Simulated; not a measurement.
# The perfect (4,2) C nanotube, part 2 of 4

Aim: is the (4,2) C nanotube a metal or a semiconductor?

DFT PBE, plane waves, PAW; relaxation of a wire's period (the session's first sound run).

So far. Step 2 (Relaxation of atoms and period): The cell's length comes to 11.285 Å with spin left out.

## Step 3: The perfect wire

This step: DFT PBE, plane waves, PAW; bands of a perfect wire.

At the relaxed period the bands are computed along the axis; those that cross an energy going forward count the channels that a perfect wire would open there.

Input file input.yaml:

```yaml
crystal:
  lattice:
    - [10.943, 0.0, 0.0]
    - [0.0, 10.943, 0.0]
    - [0.0, 0.0, 11.2854593784]
  atoms:
    - { symbol: C, position: [0.304171754, 0.499868305, 0.000350117] }
    - { symbol: C, position: [0.695796151, 0.500099599, 0.000350117] }
    - { symbol: C, position: [0.456506392, 0.690990435, 0.047265043] }
    - { symbol: C, position: [0.543461513, 0.30897747, 0.047265043] }
    - { symbol: C, position: [0.415084449, 0.323415408, 0.071772049] }
    - { symbol: C, position: [0.584883455, 0.676552496, 0.071772049] }
    - { symbol: C, position: [0.309113264, 0.543672974, 0.118705905] }
    - { symbol: C, position: [0.690854641, 0.456294931, 0.118705905] }
    - { symbol: C, position: [0.377787066, 0.653081802, 0.143198961] }
    - { symbol: C, position: [0.622180839, 0.346886103, 0.143198961] }
    - { symbol: C, position: [0.377787066, 0.346886103, 0.190134372] }
    - { symbol: C, position: [0.622180839, 0.653081802, 0.190134372] }
    - { symbol: C, position: [0.309113264, 0.456294931, 0.214627428] }
    - { symbol: C, position: [0.690854641, 0.543672974, 0.214627428] }
    - { symbol: C, position: [0.415084449, 0.676552496, 0.261561284] }
    - { symbol: C, position: [0.584883455, 0.323415408, 0.261561284] }
    - { symbol: C, position: [0.456506392, 0.30897747, 0.28606829] }
    - { symbol: C, position: [0.543461513, 0.690990435, 0.28606829] }
    - { symbol: C, position: [0.304171754, 0.500099599, 0.332983216] }
    - { symbol: C, position: [0.695796151, 0.499868305, 0.332983216] }
    - { symbol: C, position: [0.346772419, 0.622044024, 0.357479043] }
    - { symbol: C, position: [0.653195486, 0.377923881, 0.357479043] }
    - { symbol: C, position: [0.414908311, 0.323560129, 0.404418751] }
    - { symbol: C, position: [0.585059593, 0.676407776, 0.404418751] }
    - { symbol: C, position: [0.323560129, 0.414908311, 0.428914583] }
    - { symbol: C, position: [0.676407776, 0.585059593, 0.428914583] }
    - { symbol: C, position: [0.377923881, 0.653195486, 0.475854291] }
    - { symbol: C, position: [0.622044024, 0.346772419, 0.475854291] }
    - { symbol: C, position: [0.499868305, 0.695796151, 0.500350117] }
    - { symbol: C, position: [0.500099599, 0.304171754, 0.500350117] }
    - { symbol: C, position: [0.30897747, 0.456506392, 0.547265043] }
    - { symbol: C, position: [0.690990435, 0.543461513, 0.547265043] }
    - { symbol: C, position: [0.323415408, 0.584883455, 0.571772049] }
    - { symbol: C, position: [0.676552496, 0.415084449, 0.571772049] }
    - { symbol: C, position: [0.456294931, 0.309113264, 0.618705905] }
    - { symbol: C, position: [0.543672974, 0.690854641, 0.618705905] }
    - { symbol: C, position: [0.346886103, 0.377787066, 0.643198961] }
    - { symbol: C, position: [0.653081802, 0.622180839, 0.643198961] }
    - { symbol: C, position: [0.346886103, 0.622180839, 0.690134372] }
    - { symbol: C, position: [0.653081802, 0.377787066, 0.690134372] }
    - { symbol: C, position: [0.456294931, 0.690854641, 0.714627428] }
    - { symbol: C, position: [0.543672974, 0.309113264, 0.714627428] }
    - { symbol: C, position: [0.323415408, 0.415084449, 0.761561284] }
    - { symbol: C, position: [0.676552496, 0.584883455, 0.761561284] }
    - { symbol: C, position: [0.30897747, 0.543461513, 0.78606829] }
    - { symbol: C, position: [0.690990435, 0.456506392, 0.78606829] }
    - { symbol: C, position: [0.500099599, 0.695796151, 0.832983216] }
    - { symbol: C, position: [0.499868305, 0.304171754, 0.832983216] }
    - { symbol: C, position: [0.377923881, 0.346772419, 0.857479043] }
    - { symbol: C, position: [0.622044024, 0.653195486, 0.857479043] }
    - { symbol: C, position: [0.323560129, 0.585059593, 0.904418751] }
    - { symbol: C, position: [0.676407776, 0.414908311, 0.904418751] }
    - { symbol: C, position: [0.414908311, 0.676407776, 0.928914583] }
    - { symbol: C, position: [0.585059593, 0.323560129, 0.928914583] }
    - { symbol: C, position: [0.346772419, 0.377923881, 0.975854291] }
    - { symbol: C, position: [0.653195486, 0.622044024, 0.975854291] }
kpoints:
  mp_grid: { grid: [1, 1, 8] }
  band_path: { path: ["Γ", Z], npoints: 50 }
scf:
  occupations: { method: fermi_dirac, width: 0.05 }
hamiltonian:
  xc: pbe
output:
  dos: { e_range: [-5, 4] }
  write_potential: true
  write_density: true
  volumetric_format: npy
  elf: true
```

Run with:

```sh
$ dft run input.yaml --threads 4 --pin off --max-ram 16384MiB --backend cpu --events-out ev --progress --plain --runs-dir out
```

Numbers of over 12 decimals in the logs are rounded to 6 here.

What it wrote:

```text
[...]
Crystal: 56 atoms, lattice volume = 1351.425 Å³
Basis set: ecut = 420 eV, 26365 PW (Γ)
Bands: 168, of which v1, the nominal top of the filled ones, is band 112 counted from 1 (111 counted from 0)
Symmetry: 8 space group operations
[...]
k-points: 5 of 8
[...]
SCF iter   1: F=—  HF=-14027.387183 eV  |F-HF|=—  |Δ(HF+E_count)|=         —  Δρ=5.55e-3  dr2=2.56e-1  ethr=1.77e-3  ⟨swp⟩=8.6  Hψ=4668  notcnv=0  defer=182
[...]
SCF iter   8: F=-14027.403352 eV  HF=-14027.403352 eV  |F-HF|=2.34e-8  |Δ(HF+E_count)|=   2.24e-7  Δρ=1.56e-6  dr2=4.32e-8  ethr=4.46e-11  ⟨swp⟩=25.8  Hψ=6092  notcnv=0
SCF 1 converged in 8 iterations: F = -14027.403352 eV  dr2 = 4.32e-8
[...]
NSCF: frozen V_eff on 51 k-points
WARN: The output density's exchange-correlation potential varies sharply where the density is thin. Do not read a vacuum level from v_tot or v_xc, or from such a field of the output density. On a cell that repeats whose density bears no net charge and no dipole along the vacuum's axis use v_es (v_loc + v_h of the components); under efield.dipole_correction with no amplitude use v_es + v_field, which holds any externa [...]
SCF converged after 8 iterations
Free energy (F): -14027.403352 eV
[...]
Internal energy: -14027.381886 eV  (E = F + TS)
E sigma→0 (E₀):  -14027.392619 eV
Entropy (-TS):   -0.021466 eV (-0.383 meV/atom)
Fermi energy:    -0.648856 eV
[...]
--- Band table (eV; the first three rows and the last of 5) ---
  k-point 0: bands = [... 108 lower, -1.4309, -1.4309, -0.8217, -0.8217, 0.3891, 0.3906, 0.4446, 0.4446, ... 52 higher]
  k-point 1: bands = [... 108 lower, -1.4929, -1.3524, -0.9551, -0.7912, 0.0872, 0.3418, 0.6112, 0.8182, ... 52 higher]
  k-point 2: bands = [... 108 lower, -1.5373, -1.2588, -1.1876, -0.8390, -0.2331, 0.4679, 0.9313, 1.1178, ... 52 higher]
  k-point 4: bands = [... 108 lower, -1.8486, -1.5729, -1.0409, -1.0409, -0.5686, 0.9802, 0.9802, 1.3022, ... 52 higher]
```

Wall time 3.5 min (4 threads of Intel Xeon Platinum 8488C (Sapphire Rapids), shared host); peak memory 8.6 GiB.

Reading the cycles: dr2 is the Hartree energy of the density residual (eV), the measure of convergence; HF is the Harris–Foulkes estimate of the energy, which meets the free energy F at convergence.

This step gave:

* energy at zero smearing: -14027.3926 eV
* band gap: 0.2214 eV

Electronic bands along the path, in eV, zero at the Fermi level; v1 is the highest filled band, c1 the lowest empty one:

```
  point     v4     v3     v2     v1    c1    c2    c3    c4
      Γ  -0.78  -0.78  -0.17  -0.17  1.04  1.04  1.09  1.09
halfway  -0.89  -0.61  -0.54  -0.19  0.42  1.12  1.58  1.77
      Z  -1.20  -0.92  -0.39  -0.39  0.08  1.63  1.63  1.95
```

Valence density in the ca plane at fractional y = 0.309, with atoms of C within 0.2 Å of it. It is the smooth field of the valence electrons, not physical close to the nuclei.

Values in e/Å³, 13 rows by 16 columns, each cell a mean:
```
0.0 0.0 0.0 0.0 0.0 0.0 0.0 0.0 0.0 0.0 0.0 0.0 0.0 0.0 0.0 0.0
0.0 0.0 0.0 0.0 0.0 0.0 0.0 0.0 0.0 0.0 0.0 0.0 0.0 0.0 0.0 0.0
0.0 0.0 0.0 0.0 0.0 0.0 0.0 0.0 0.0 0.0 0.0 0.0 0.0 0.0 0.0 0.0
0.0 0.1 0.2 0.1 0.1 0.2 0.2 0.2 0.2 0.1 0.2 0.2 0.1 0.1 0.1 0.1
0.3 0.7 1.1 0.9 0.9 0.7 0.6 1.0 0.7 0.2 0.4 0.7 0.2 0.2 0.7 0.7
1.7 1.6 0.9 1.2 1.7 0.6 0.3 1.3 1.2 0.3 0.8 1.7 1.1 1.0 1.7 1.7
1.3 1.4 0.3 0.6 1.7 1.1 0.8 1.6 1.8 1.6 1.7 1.3 1.4 1.9 1.0 0.5
1.1 1.7 1.2 1.3 1.5 1.5 1.7 1.2 0.6 1.1 1.3 0.3 0.4 1.4 0.8 0.4
0.6 0.6 0.7 0.8 0.3 0.2 0.6 0.3 0.1 0.3 0.6 0.2 0.3 0.7 0.7 0.6
0.1 0.0 0.1 0.1 0.0 0.0 0.1 0.1 0.0 0.1 0.1 0.1 0.1 0.1 0.1 0.1
0.0 0.0 0.0 0.0 0.0 0.0 0.0 0.0 0.0 0.0 0.0 0.0 0.0 0.0 0.0 0.0
0.0 0.0 0.0 0.0 0.0 0.0 0.0 0.0 0.0 0.0 0.0 0.0 0.0 0.0 0.0 0.0
0.0 0.0 0.0 0.0 0.0 0.0 0.0 0.0 0.0 0.0 0.0 0.0 0.0 0.0 0.0 0.0
```
Columns run along c (11.3 Å), rows up along a (10.9 Å). Atoms in or near the plane, at fractional coordinates: C at (0.05, 0.54), C at (0.07, 0.42), C at (0.26, 0.58), C at (0.29, 0.46), C at (0.40, 0.41), C at (0.50, 0.50), C at (0.62, 0.46), C at (0.71, 0.54), C at (0.83, 0.50), C at (0.93, 0.59).

ELF in the ca plane at fractional y = 0.309, with atoms of C within 0.2 Å of it. It is the smooth field of the valence electrons, not physical close to the nuclei.

Values, 13 rows by 16 columns, each cell a mean:
```
0.00 0.00 0.00 0.00 0.00 0.00 0.00 0.00 0.00 0.00 0.00 0.00 0.00 0.00 0.00 0.00
0.00 0.01 0.01 0.00 0.00 0.02 0.01 0.00 0.01 0.03 0.02 0.01 0.01 0.01 0.03 0.01
0.01 0.09 0.16 0.03 0.03 0.20 0.15 0.06 0.11 0.16 0.18 0.17 0.06 0.06 0.21 0.10
0.03 0.35 0.58 0.23 0.24 0.57 0.56 0.46 0.47 0.32 0.50 0.58 0.18 0.12 0.58 0.39
0.30 0.64 0.63 0.74 0.63 0.73 0.66 0.62 0.61 0.19 0.52 0.82 0.29 0.18 0.69 0.60
0.55 0.67 0.55 0.61 0.47 0.44 0.21 0.73 0.68 0.19 0.50 0.45 0.61 0.55 0.62 0.61
0.61 0.69 0.20 0.40 0.57 0.55 0.45 0.62 0.48 0.64 0.65 0.56 0.70 0.38 0.57 0.29
0.60 0.42 0.70 0.72 0.58 0.75 0.39 0.66 0.38 0.56 0.65 0.24 0.29 0.78 0.56 0.27
0.75 0.54 0.68 0.65 0.37 0.27 0.73 0.55 0.06 0.52 0.76 0.34 0.38 0.64 0.71 0.66
0.38 0.08 0.28 0.49 0.12 0.07 0.47 0.35 0.06 0.30 0.51 0.36 0.33 0.36 0.36 0.51
0.08 0.01 0.04 0.10 0.02 0.01 0.12 0.11 0.03 0.06 0.11 0.11 0.11 0.05 0.04 0.13
0.01 0.00 0.00 0.01 0.00 0.00 0.01 0.01 0.01 0.01 0.01 0.01 0.01 0.00 0.00 0.01
0.00 0.00 0.00 0.00 0.00 0.00 0.00 0.00 0.00 0.00 0.00 0.00 0.00 0.00 0.00 0.00
```
Columns run along c (11.3 Å), rows up along a (10.9 Å). Atoms in or near the plane, at fractional coordinates: C at (0.05, 0.54), C at (0.07, 0.42), C at (0.26, 0.58), C at (0.29, 0.46), C at (0.40, 0.41), C at (0.50, 0.50), C at (0.62, 0.46), C at (0.71, 0.54), C at (0.83, 0.50), C at (0.93, 0.59).

Electrostatic potential energy in the ca plane at fractional y = 0.309, with atoms of C within 0.2 Å of it. With pseudopotentials it is smooth inside the atoms' cores, unlike the true potential.

Ten even steps from '_' (-61 eV) to '@' (4 eV), each cell a mean:
```
@@@@@@@@@@@@@@@@@@@@@@@@@@@@@@@@@@@@@@@@@@@@@@@@@@@@@@@@@@@@@@@@
@@@@@@@@@@@@@@@@@@@@@@@@@@@@@@@@@@@@@@@@@@@@@@@@@@@@@@@@@@@@@@@@
@@@@@@@@@@@@@@@@@@@@@@@@@@@@@@@@@@@@@@@@@@@@@@@@@@@@@@@@@@@@@@@@
@@@@@@@@@@@@@@@@@@@@@@@@@@@@@@@@@@@@@@@@@@@@@@@@@@@@@@@@@@@@@@@@
@@@@@@@@@@@@@@@@@@@@@@@@@@@@@@@@@@@@@@@@@@@@@@@@@@@@@@@@@@@@@@@@
@@@@@@@@@@@@@@@@@@@@@@@@@@@@@@@@@@@@@@@@@@@@@@@@@@@@@@@@@@@@@@@@
@@@@@@@@@@@@@@@@@@@@@@@@@@@@@@@@@@@@@@@@@@@@@@@@@@@@@@@@@@@@@@@@
@@@@@@%%####%%@@@@@@%%%%%%@@%%##%%@@@@@@@@%%%%@@@@@@@@@@@@@@@@@@
@@@@%%**--==####++**%%%%%%%%++::++%%@@@@@@%%%%%%@@@@@@@@##++++##
**++++**==++**::__..**%%%%%%**==++%%@@@@@@##++++##%%@@%%==____==
::____++%%%%%%==..--##@@@@@@##++==##%%@@%%++____--**++++++::::++
==..::**%%@@@@%%++==**%%@@%%**____::##++++++::..==--____==##%%%%
%%**==**%%@@%%**..__::****++++::..====____--####%%++....**%%@@@@
##::__..####****::__--++..__--####%%**....++%%@@@@%%##**##%%@@@@
##==..--**==::++####%%**::..++%%@@@@%%####%%@@@@@@%%**::==##%%%%
%%%%##%%%%**==**%%@@@@@@%%##%%@@@@@@@@%%%%%%@@@@@@%%##==**%%%%%%
@@@@@@@@@@@@%%@@@@@@@@@@@@@@@@@@@@@@@@@@@@@@@@@@@@@@@@%%@@@@@@%%
@@@@@@@@@@@@@@@@@@@@@@@@@@@@@@@@@@@@@@@@@@@@@@@@@@@@@@@@@@@@@@@@
@@@@@@@@@@@@@@@@@@@@@@@@@@@@@@@@@@@@@@@@@@@@@@@@@@@@@@@@@@@@@@@@
@@@@@@@@@@@@@@@@@@@@@@@@@@@@@@@@@@@@@@@@@@@@@@@@@@@@@@@@@@@@@@@@
@@@@@@@@@@@@@@@@@@@@@@@@@@@@@@@@@@@@@@@@@@@@@@@@@@@@@@@@@@@@@@@@
@@@@@@@@@@@@@@@@@@@@@@@@@@@@@@@@@@@@@@@@@@@@@@@@@@@@@@@@@@@@@@@@
@@@@@@@@@@@@@@@@@@@@@@@@@@@@@@@@@@@@@@@@@@@@@@@@@@@@@@@@@@@@@@@@
@@@@@@@@@@@@@@@@@@@@@@@@@@@@@@@@@@@@@@@@@@@@@@@@@@@@@@@@@@@@@@@@
```
Columns run along c (11.3 Å; values clipped at the 3rd and 97th percentile), rows up along a (10.9 Å). Atoms in or near the plane, at fractional coordinates: C at (0.05, 0.54), C at (0.07, 0.42), C at (0.26, 0.58), C at (0.29, 0.46), C at (0.40, 0.41), C at (0.50, 0.50), C at (0.62, 0.46), C at (0.71, 0.54), C at (0.83, 0.50), C at (0.93, 0.59).

The gap is 0.221 eV, with spin left out.

## Step 4: Levels at the same atoms, k-mesh 1×1×6

This step: DFT LDA, plane waves, PAW; bands of a perfect wire at the PBE geometry.

The atoms stay at the PBE geometry and the functional changes. At fixed atoms LDA and the gradient-corrected functionals usually give like bands; this run checks that. Against the first PBE run of this kind, the mesh along the wire has 6 points against 8.

Edit input.yaml of step 3 so:

```diff
@@ -63,3 +63,3 @@
 kpoints:
-  mp_grid: { grid: [1, 1, 8] }
+  mp_grid: { grid: [1, 1, 6] }
   band_path: { path: ["Γ", Z], npoints: 50 }
@@ -68,8 +68,2 @@
 hamiltonian:
-  xc: pbe
-output:
-  dos: { e_range: [-5, 4] }
-  write_potential: true
-  write_density: true
-  volumetric_format: npy
-  elf: true
+  xc: lda
```

What it wrote:

```text
[...]
Crystal: 56 atoms, lattice volume = 1351.425 Å³
Basis set: ecut = 420 eV, 26365 PW (Γ)
Bands: 168, of which v1, the nominal top of the filled ones, is band 112 counted from 1 (111 counted from 0)
Symmetry: 8 space group operations
[...]
k-points: 4 of 6
[...]
SCF iter   1: F=—  HF=-13580.353907 eV  |F-HF|=—  |Δ(HF+E_count)|=         —  Δρ=5.87e-3  dr2=2.88e-1  ethr=1.77e-3  ⟨swp⟩=7.8  Hψ=3469  notcnv=0  defer=154
[...]
SCF iter   8: F=-13580.288720 eV  HF=-13580.288720 eV  |F-HF|=1.40e-8  |Δ(HF+E_count)|=   3.91e-8  Δρ=1.25e-6  dr2=2.46e-8  ethr=4.46e-11  ⟨swp⟩=26.2  Hψ=5418  notcnv=0
SCF 1 converged in 8 iterations: F = -13580.288720 eV  dr2 = 2.46e-8
[...]
SCF converged after 8 iterations
Free energy (F): -13580.288720 eV
[...]
Internal energy: -13580.269270 eV  (E = F + TS)
E sigma→0 (E₀):  -13580.278995 eV
Entropy (-TS):   -0.019450 eV (-0.347 meV/atom)
Fermi energy:    -0.908751 eV
[...]
--- Band table (eV) ---
  k-point 0: bands = [... 108 lower, -1.6939, -1.6939, -1.0852, -1.0852, 0.1065, 0.1081, 0.1982, 0.1982, ... 52 higher]
  k-point 1: bands = [... 108 lower, -1.7715, -1.5870, -1.2824, -1.0668, -0.2717, 0.0897, 0.4267, 0.6966, ... 52 higher]
  k-point 2: bands = [... 108 lower, -1.8182, -1.6430, -1.4553, -1.1648, -0.6545, 0.3429, 0.8802, 0.9084, ... 52 higher]
  k-point 3: bands = [... 108 lower, -2.1053, -1.8338, -1.3080, -1.3080, -0.8178, 0.7122, 0.7122, 1.0208, ... 52 higher]
```

Wall time 3.5 min (4 threads); peak memory 8.3 GiB; 14 min of CPU time.

Numbers from this step:

```yaml
energy_at_zero_smearing: -13580.2790 eV
band_gap: 0.2378 eV
```

Electronic bands along the path, in eV, zero at the Fermi level; v1 is the highest filled band, c1 the lowest empty one:

```
  point     v4     v3     v2     v1    c1    c2    c3    c4
      Γ  -0.79  -0.79  -0.18  -0.18  1.02  1.02  1.11  1.11
halfway  -0.89  -0.62  -0.54  -0.20  0.43  1.10  1.56  1.75
      Z  -1.20  -0.93  -0.40  -0.40  0.09  1.62  1.62  1.93
```

The gap is 0.238 eV, against 0.221 eV under PBE at the relaxed period.

## Step 5: Levels at the same atoms, k-mesh 1×1×6 (run 2)

This step: DFT PBEsol, plane waves, PAW; bands of a perfect wire at the PBE geometry.

The atoms stay at the PBE geometry and the functional changes. At fixed atoms LDA and the gradient-corrected functionals usually give like bands; this run checks that. Against the first PBE run of this kind, the mesh along the wire has 6 points against 8.

Edit input.yaml of step 4 so:

```diff
@@ -68,2 +68,2 @@
 hamiltonian:
-  xc: lda
+  xc: pbesol
```

What it wrote:

```text
[...]
Crystal: 56 atoms, lattice volume = 1351.425 Å³
Basis set: ecut = 420 eV, 26365 PW (Γ)
Bands: 168, of which v1, the nominal top of the filled ones, is band 112 counted from 1 (111 counted from 0)
Symmetry: 8 space group operations
[...]
k-points: 4 of 6
[...]
Fermi energy:    -0.707457 eV
[...]
--- Band table (eV) ---
  k-point 0: bands = [... 108 lower, -1.4786, -1.4786, -0.8686, -0.8686, 0.3292, 0.3308, 0.3854, 0.3854, ... 52 higher]
  k-point 1: bands = [... 108 lower, -1.5572, -1.3706, -1.0708, -0.8472, -0.0871, 0.3097, 0.6529, 0.8873, ... 52 higher]
  k-point 2: bands = [... 108 lower, -1.6045, -1.4364, -1.2374, -0.9447, -0.4718, 0.5611, 1.1115, 1.1362, ... 52 higher]
  k-point 3: bands = [... 108 lower, -1.9027, -1.6203, -1.0888, -1.0887, -0.6362, 0.9291, 0.9291, 1.2539, ... 52 higher]
[key lines of the parts left out:]
SCF converged after 7 iterations
Free energy (F): -13789.379824 eV
```

Run time: 3.5 min. Hardware: 4 threads; peak memory 8.3 GiB; 13 min of CPU time.

The gap is 0.201 eV, against 0.221 eV under PBE at the relaxed period.

## Step 6: Another level of theory, cutoff 500 eV, k-mesh 1×1×6

This step: DFT r2SCAN, plane waves, PAW; bands of a perfect wire at the PBE geometry.

The atoms stay at the PBE geometry and the functional changes. r2SCAN also reads the kinetic-energy density; it often gives larger moments and wider gaps than PBE, at a higher cost. Against the first PBE run of this kind, the cutoff is 500 eV against 420 and the mesh along the wire has 6 points against 8.

Edit input.yaml of step 5 so:

```diff
@@ -68,2 +68,2 @@
 hamiltonian:
-  xc: pbesol
+  xc: r2scan
```

What it wrote:

```text
[...]
Crystal: 56 atoms, lattice volume = 1351.425 Å³
Basis set: ecut = 500 eV, 34277 PW (Γ), exchange–correlation on 320×320×360 points (64 copies of the dense FFT grid, shifted against one another)
Bands: 168, of which v1, the nominal top of the filled ones, is band 112 counted from 1 (111 counted from 0)
Symmetry: 8 space group operations
[...]
k-points: 4 of 6
[...]
Fermi energy:    -0.706695 eV
[...]
--- Band table (eV) ---
  k-point 0: bands = [... 108 lower, -1.5477, -1.5477, -0.8964, -0.8964, 0.4131, 0.4149, 0.4635, 0.4635, ... 52 higher]
  k-point 1: bands = [... 108 lower, -1.6324, -1.4313, -1.1106, -0.8725, -0.0334, 0.3902, 0.7543, 0.9937, ... 52 higher]
  k-point 2: bands = [... 108 lower, -1.6836, -1.4959, -1.2882, -0.9755, -0.4350, 0.6529, 1.2391, 1.2500, ... 52 higher]
  k-point 3: bands = [... 108 lower, -1.9867, -1.7006, -1.1290, -1.1290, -0.6049, 1.0413, 1.0413, 1.3764, ... 52 higher]
[key lines of the parts left out:]
SCF converged after 8 iterations
Free energy (F): -14065.873031 eV
```

It took 5 min on 4 threads; peak memory 12 GiB; 20 min of CPU time.

The gap is 0.257 eV, against 0.221 eV under PBE at the relaxed period.

## Step 7: The series together

Times are for 4 threads of Intel Xeon Platinum 8488C (Sapphire Rapids), shared host. Results by setting:

```
no.   level  band gap (eV)     time  memory (GiB)
  1     LDA         0.2378  3.5 min           8.3
  2  PBEsol         0.2007  3.5 min           8.3
  3  r2SCAN         0.2571    5 min            12
```

[end of part 2 of 4]

[Logs are printed without paths, hosts, clocks, repeated set-up lines and the standing remarks that a program may print on its own settings, such as how far it seeks lower states.]

[Hosts, paths, dates, database ids (printed as entryN), source tags and the programs' standing remarks are cut or masked in the printed files.]
